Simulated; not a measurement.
This guess for AlIn2N3 is about to be relaxed.

```xyz
6
Lattice="-1.7910 1.7910 7.5984 1.7910 -1.7910 7.5984 1.7910 1.7910 -7.5984" Properties=species:S:1:pos:R:3 pbc="T T T"
Al    0.0000    0.0000    0.0000
In    0.0000    0.0000   10.1312
In    0.0000    0.0000    5.0656
N     0.0000    1.7910    1.2664
N     1.7910    0.0000    3.7992
N     0.0000    1.7910    6.3320
```

These are results of an electronic-structure code, DFT PBE, scalar-relativistic, plane waves, PAW, not measurements. Cutoff 420 eV, Gaussian smearing, Γ-centred meshes. Cell and atoms relax first on a coarse mesh and then on a converged one. In between, the cell is made exact in the group found at 0.06 Å. The steps can't lower the symmetry of their start. No spin polarisation in the relaxation; trial moments died out in a coarse test.

A guess keeps its type if space group and coordination stay and the shape of the cell changes little (axis ratios within about 15 %, angles within 6°); the volume may change.

Question: Does it keep its structure type, or change into something else?

Answer: It keeps its type. The symmetry stays I-4m2 (No. 119). The volume per atom shrinks by 13.6 %, from 16.2 to 14.0 Å³. The shortest distance goes from 2.19 Å (Al–N and In–N) to 1.95 Å (Al–N). The ratio c/a of the conventional cell changes by a factor of 1.01. Counting neighbours within 15 % of an atom's shortest distance, the start has Al 4, In 4, N 4 and the end Al 4, In 4, N 4.

The last run used a 14×14×14 mesh for its 6-atom cell and Gaussian smearing of 0.02 eV. A structure relaxed within its symmetry needn't be a true minimum.

Wall time of the runs with 6 atoms in the input, where recorded: PBE single point (2 runs), 14 to 48 s each; PBE cell relaxation (2 runs), 94 s to 6.6 min each. They ran on one thread of Intel Xeon at 2.5 GHz (Skylake/Cascade Lake). Launch command: `dft run input.yaml --threads 1 --pin off --max-ram 2560MiB --backend cpu --events-out ev --progress --plain --runs-dir out`. Each time covers all that its run computed. The hosts were shared, so the times are rough. The program was a development build.
